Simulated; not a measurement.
YbCdCu4: reading a single point

```
Cu Cd Yb
1.0
     5.17423    0.00000    0.00000
     2.48580   -4.45919    0.00000
     0.00000    0.00000   16.02572
Cu Cd Yb
4 1 1
Cartesian
  3.4484 -1.9679 0.6764
  6.0224 -1.8104 0.8333
  4.5472 -4.3707 0.8858
  4.6079 -2.7336 2.7962
  2.1649 -1.1726 3.3610
  7.0429 -3.9897 2.3193
```

The numbers come from plane-wave PAW DFT: PBE, collinear spin, 420 eV, 4×4×1 (shifted by 0.5, 0.5, 0 steps) k points, fermi-dirac occupations (width 0.1 eV). Nothing was relaxed.

The state carries no moments; the state need not be the lowest.

Which atom feels the largest force, and which way?

The largest is on Cu3: 1.40 eV/Å, components (0.45, 1.32, -0.13). It makes 165° with the line to a nearest neighbour, Cu2 at 2.25 Å, pointing away from it.

Metal or insulator?

It is a metal, with about 3.3 states/eV a cell as the mean within 0.25 eV of the Fermi level, mostly Cu s (26 %), Yb d (21 %) and Yb f (18 %).

What is the formation energy?

0.42 eV an atom against the elements' usual phases (free molecules for gases, crystals otherwise, with no correction for O₂ or N₂), so at this geometry it isn't bound against them. Relaxing would lower it.

Describe some of the short contacts.

Cu–Cu at 2.25 Å: least valence density 0.46 e/Å³ and ELF 0.23 there. Cd–Cu at 2.78 Å: least valence density 0.22 e/Å³ and ELF 0.19 there. Cu–Yb at 2.78 Å: least valence density 0.21 e/Å³ and ELF 0.14 there. These are pseudo-fields; inside the PAW spheres they differ from the all-electron ones.

Which element gives electrons and which takes them?

Bader charges in e: Yb +1.28, Cd -0.15, Cu -0.45 to -0.19. In the mean Yb gives up most and Cu takes most.

Origin: a slab in vacuum, so it need not be a known compound. Caveats: the exchange-correlation potential is rough where the density is thin; the k mesh is coarse if the cell is a metal; stress is the mean over slab and vacuum; f levels without a U or exact exchange are poorly placed.

The run behind this (6 atoms in its input) took 1.8 min of wall time on one thread (processor not recorded). The program was a development build.
